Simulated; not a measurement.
Computed with DFT PBE, scalar-relativistic, plane waves, PAW. Settings: cutoff 420 eV, Γ-centred meshes spaced at most about 0.3 Å⁻¹, and about 0.25 Å⁻¹ or finer for metals (2π included), Gaussian smearing. No spin polarisation.

These are static total energies at zero pressure.

Compare these two cells of SiP5, each relaxed at this level.

A.

Space group P3m1 (No. 156). a = 3.451 Å, b = 3.451 Å, c = 9.808 Å, α = 90.00°, β = 90.00°, γ = 120.00°
```csv
atom,site,symmetry,x,y,z
Si,1a,3m.,0.0000,0.0000,0.2360
P,1b,3m.,0.3333,0.6667,0.4366
P,1c,3m.,0.6667,0.3333,0.5571
P,1c,3m.,0.6667,0.3333,0.1245
P,1a,3m.,0.0000,0.0000,0.7632
P,1b,3m.,0.3333,0.6667,0.8827
```

B.

Space group Cm (No. 8). a = 5.975 Å, b = 10.393 Å, c = 3.768 Å, α = 90.00°, β = 121.94°, γ = 90.00°
```csv
atom,site,symmetry,x,y,z
Si,2a,m,0.9879,0.0000,0.9584
P,4b,1,0.0031,0.6668,0.0119
P,4b,1,0.9477,0.8373,0.3544
P,2a,m,0.4605,0.0000,0.3591
```

Task: Which form is favoured at zero pressure, and by what margin per atom?

Result: B is lower, by 13 meV/atom. A has space group P3m1 (No. 156), 16.9 Å³/atom and no gap on its mesh; B has space group Cm (No. 8), 16.5 Å³/atom and no gap. A and B both hold P–P nets. In A, Si has 3 P at 2.27 Å and 3 P at 2.80 Å; P on its first site has 3 P at 2.32 Å and 3 Si at 2.80 Å; around P on its second site lie 3 P at 2.32 Å; 3 more sites not described. In B, Si is surrounded by 3 P at 2.35–2.40 Å and 3 P at 2.74 Å; P on a site of symmetry 1 is surrounded by 3 P at 2.26–2.32 Å and 3 P at 2.91–2.92 Å; P on a second site of symmetry 1 is surrounded by 2 P at 2.26–2.32 Å, 1 Si at 2.35 Å and 1 Si at 2.74 Å; 1 more site not described. Both come from invented guesses. The lowest form computed isn't among them: it has space group P-3m1 (No. 164), 21.6 Å³/atom and lies 43 meV/atom below the best shown.

For metals, differences of a few meV/atom aren't resolved. No dispersion correction is applied, so the spacing and binding between layers, chains or molecules are poorly described (P3m1), and this can change margins and order among such cells. In P3m1, Cm an odd number of electrons in the primitive cell allows no gap without spin; a larger cell or a magnetic state could open one. Cells relaxed within their symmetry can be saddle points. Some types were kept out of the candidates beforehand, so the set may lack a known form.
